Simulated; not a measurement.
Theory: DFT PBE, scalar-relativistic, plane waves, PAW. Several structures of Y₂CrAs₄ from a search were relaxed, and the powder pattern of one of them was computed from 10° to 70° in 2θ (λ = 1.5406 Å).

Cu Kα1 powder pattern (kinematic, no thermal factors).
2θ (°) (relative intensity): 13.63 (66), 15.64 (19), 21.19 (9), 22.42 (1), 26.14 (9), 26.45 (4), 31.04 (100), 31.59 (64), 33.89 (2), 34.85 (3), 34.94 (28), 38.35 (4), 41.15 (20), 41.45 (6), 41.70 (3), 43.16 (27), 44.88 (70), 45.47 (6), 45.76 (7), 46.18 (2), 47.24 (10), 48.66 (17), 50.95 (1), 51.16 (3), 53.63 (5), 54.46 (27), 56.63 (2), 56.67 (8), 57.94 (9), 58.44 (6), 58.78 (1), 61.20 (1), 61.38 (3), 61.57 (2), 64.72 (5), 65.96 (7), 67.04 (13), 67.91 (1), 68.64 (6)

Question: Which structure gives it?
A. Space group R-3m (No. 166), trigonal, a = 4.277 Å, c = 28.115 Å. Around Y lie 6 As at 2.95–3.05 Å and 3 As at 3.28 Å; Cr is surrounded by 6 As at 2.70 Å; As on its first site is surrounded by 3 Cr at 2.70 Å, 3 Y at 2.95 Å and 3 As at 3.30 Å; 1 more site not described.
B. Space group Cmmm (No. 65), orthorhombic, a = 7.924 Å, b = 11.320 Å, c = 4.189 Å. Around Y lie 6 As at 2.88–2.91 Å; around Cr lie 4 As at 2.48 Å and 2 As at 2.74 Å; As on a site of symmetry 2mm has 2 Cr at 2.48 Å, 1 As at 2.64 Å and 2 Y at 2.91 Å; 1 more site not described.
C. Space group P4/mmm (No. 123), tetragonal, a = 5.225 Å, c = 5.818 Å. Y on its first site is surrounded by 8 As at 2.91 Å and 4 Cr at 3.69 Å; Cr is surrounded by 2 Y at 2.91 Å, 8 As at 2.91 Å and 4 Y at 3.69 Å; As is surrounded by 1 As at 2.57 Å, 2 Cr at 2.91 Å, 4 Y at 2.91–3.08 Å and 1 As at 3.25 Å; 1 more site not described.

Answer: B. Its strongest line, at 2θ = 31.04°, has d = λ/(2 sin θ) = 2.878 Å and is the (2 0 1) reflection of the conventional Cmmm cell with a = 7.924 Å, b = 11.320 Å, c = 4.189 Å. The others have their strongest lines at 32.9° (R-3m); 39.4° (P4/mmm). In energy it is the lowest of those shown.

These are computed cells and needn't be stable.

Time and hardware: 3 of the runs behind this (PBE cell relaxation; inputs of 7 atoms) took 5.7 to 14 min of wall time each, on one thread of Intel Xeon Platinum 8488C (Sapphire Rapids). Launch command: `dft run input.yaml --threads 1 --pin off --max-ram 2560MiB --backend cpu --events-out ev --progress --plain --runs-dir out`. The hosts were shared with other jobs. The program was a development build.
